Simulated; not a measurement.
Below is a relaxed structure of BaZr2O3. The cell was found from a structure generator's guess, not taken from experiment.

These are results of an electronic-structure code, DFT PBE, scalar-relativistic, plane waves, PAW, not measurements. Cutoff 420 eV, Γ-centred mesh, Gaussian smearing, no spin polarisation.

```cif
data_structure
_symmetry_space_group_name_H-M 'P 1'
_symmetry_Int_Tables_number 1
_cell_length_a 6.8160
_cell_length_b 6.8160
_cell_length_c 3.7088
_cell_angle_alpha 90.000
_cell_angle_beta 90.000
_cell_angle_gamma 142.946
_cell_volume 103.82
loop_
_atom_site_label
_atom_site_type_symbol
_atom_site_fract_x
_atom_site_fract_y
_atom_site_fract_z
_atom_site_occupancy
Ba1 Ba 0.00000 0.00000 0.50000 1
Zr1 Zr 0.66468 0.33532 0.00000 1
Zr2 Zr 0.33532 0.66468 0.00000 1
O1 O 0.16698 0.83302 0.00000 1
O2 O 0.83302 0.16698 0.00000 1
O3 O 0.50000 0.50000 0.00000 1
```

Energies over the elements count from the elements' standard structures at the same level (O₂ as a molecule), with no fitted energy shifts.

Q: What space group does it have?

A: Cmmm (No. 65). Conventional cell: a = 4.332 Å, b = 12.925 Å, c = 3.709 Å. Ba has 8 O at 2.85 Å and 8 Zr at 3.56 Å; around Zr lie 4 O at 2.13–2.18 Å, 2 Zr at 3.09 Å and 4 Ba at 3.56 Å; around O on a site of symmetry m2m lie 3 Zr at 2.17–2.18 Å and 2 Ba at 2.85 Å; O on a site of symmetry mmm is surrounded by 2 Zr at 2.13 Å and 4 Ba at 2.85 Å.

Q: What is its formation energy per atom?

A: −2.46 eV/atom.

Q: Is it a metal?

A: Yes, bands cross the Fermi level on the 8×8×8 mesh.

Q: From what recipe could a structure generator have reached it?

A: One such recipe: species swapped into a database cell of SrCu2O3 (Cmmm, No. 65). Other recipes can lead to the same cell.

The last run used an 8×8×8 mesh for its 6-atom cell and Gaussian smearing of 0.10 eV. A later test with randomly moved atoms led to a structure 25 meV/atom lower, so this end is a saddle point or a shallow minimum. Another cell of the same search, in Cmcm, lies 25 meV/atom lower, so this cell isn't the stable form at this level.

Wall time of the runs, where recorded: PBE single point (6 atoms), 20 s on one thread; PBE cell relaxation (4 runs, 6 to 12 atoms), 14 s to 3 min each on 1 to 4 threads. They ran on Arm Neoverse V2. Launch command of the longest: `dft run input.yaml --threads 1 --pin off --max-ram 2560MiB --backend cpu --events-out ev --progress --plain --runs-dir out`. This isn't a like-for-like benchmark. The hosts were shared, and the program was a development build.
